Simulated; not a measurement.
A relaxed cell of B2P3 is given with its symmetry left out. The cell was found from a proposed guess, not taken from experiment.

The calculation used an electronic-structure code, DFT PBE, scalar-relativistic, plane waves, PAW. Cutoff 420 eV, Γ-centred mesh, Gaussian smearing, no spin polarisation.

```
B P
1.0
     3.26048    0.00000    0.00000
    -1.63024    2.82366    0.00000
     0.00000    0.00000   13.66454
B P
4 6
Cartesian
  0.0000 1.8824 2.5373
  0.0000 1.8824 10.3889
  1.6302 0.9412 5.1527
  0.0000 0.0000 7.7722
  0.0000 1.8824 0.5714
  0.0000 1.8824 8.4215
  1.6302 0.9412 3.1796
  0.0000 0.0000 5.8025
  1.6302 0.9412 11.0558
  0.0000 0.0000 13.0582
```

Energies over the elements count from the elements' standard structures at the same level, with no fitted energy shifts. The references include black phosphorus.

Problem. What space group does it have?

Solution. P3m1 (No. 156). Conventional cell: a = 3.260 Å, c = 13.665 Å. B on its first site is surrounded by 4 P at 1.97–1.99 Å; around B on its second site lie 4 P at 1.97–2.00 Å; around B on its third site lie 4 P at 1.97–1.99 Å; around P on its first site lie 1 B at 1.97 Å and 3 P at 2.22 Å; 6 more sites not described.

Problem. What is its formation energy per atom?

Solution. −0.23 eV/atom. It lies below the elements, which doesn't yet make it stable against other compounds or structures.

Problem. Is it a metal?

Solution. Yes, bands cross the Fermi level on the 12×12×4 mesh, though with few states there, as in a semimetal.

The last run used a 12×12×4 mesh (in the run's order of axes) for its 10-atom cell and Gaussian smearing of 0.10 eV. Weakly bound directions are ill-defined at this level, which has no dispersion term. The reference form of P is held partly by dispersion forces, which this level lacks. A later test with randomly moved atoms came back to the same energy, though modes that don't fit the test's cell weren't probed.

Cost: of two of the runs behind this (PBE cell relaxation; inputs of 10 atoms), the shorter took 21 s of wall time and the longer 98 s, on one thread of Intel Xeon Platinum 8488C (Sapphire Rapids). Launch command: `dft run input.yaml --threads 1 --pin off --max-ram 2560MiB --backend cpu --events-out ev --progress --plain --runs-dir out`. The hosts were shared, so the times are rough. The program was a development build.
